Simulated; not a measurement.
Two states of VIO

```xyz
6
Lattice="3.8957 -0.0100 -0.0095 -0.0100 3.9553 -0.0380 -0.0180 -0.0720 7.4315" Properties=species:S:1:pos:R:3 pbc="T T T"
V     3.6811    1.8687    0.9836
V     2.0239    3.7602    6.1525
O     3.7267    3.8493    7.3418
O     2.1236    2.1056    0.1570
I     3.7167    1.8181    4.7853
I     1.8192    3.9051    2.6480
```

Single point with PBE, with U = 2.71 eV and J = 0.47 eV on V d (all-electron-ortho-atomic projectors). Cutoff 420 eV, PAW datasets, 5×5×3 (shifted by 0.5, 0.5, 0.5 steps) k mesh, methfessel-paxton filling (width 0.2619 eV).

State A: V1 up, V2 down (collinear spin). State B: V1 up, V2 up (collinear spin).

Problem. Which state is lower, and how do they differ?

Solution. State B is lower by 10.1 meV an atom at zero smearing.

| state | free energy (meV/atom) | largest moment in a small sphere (μB) | net moment (μB/cell) | gap on mesh (eV) | pressure (GPa) | largest force (eV/Å) |
| --- | --- | --- | --- | --- | --- | --- |
| A | 10.0 | 1.66 | 0.02 | 0.48 | -3.4 | 3.53 |
| B | 0.0 | 1.78 | 4.00 | 0.27 | -3.4 | 3.33 |

Origin: a cell with some sites substituted, so it need not be a known compound. Caveats: an odd or shifted mesh can miss the band edges, so this level's true gap may be smaller; no spin-orbit coupling, which can shift this gap by tenths of an eV; atoms or cell far from equilibrium; wide smearing; the gap is not wide against the smearing.

Cost: of two timed runs behind this (inputs of 6 atoms), the shorter needed 1.8 min of wall time and the longer 2.8 min, on one thread (processor not recorded). The program was a development build.
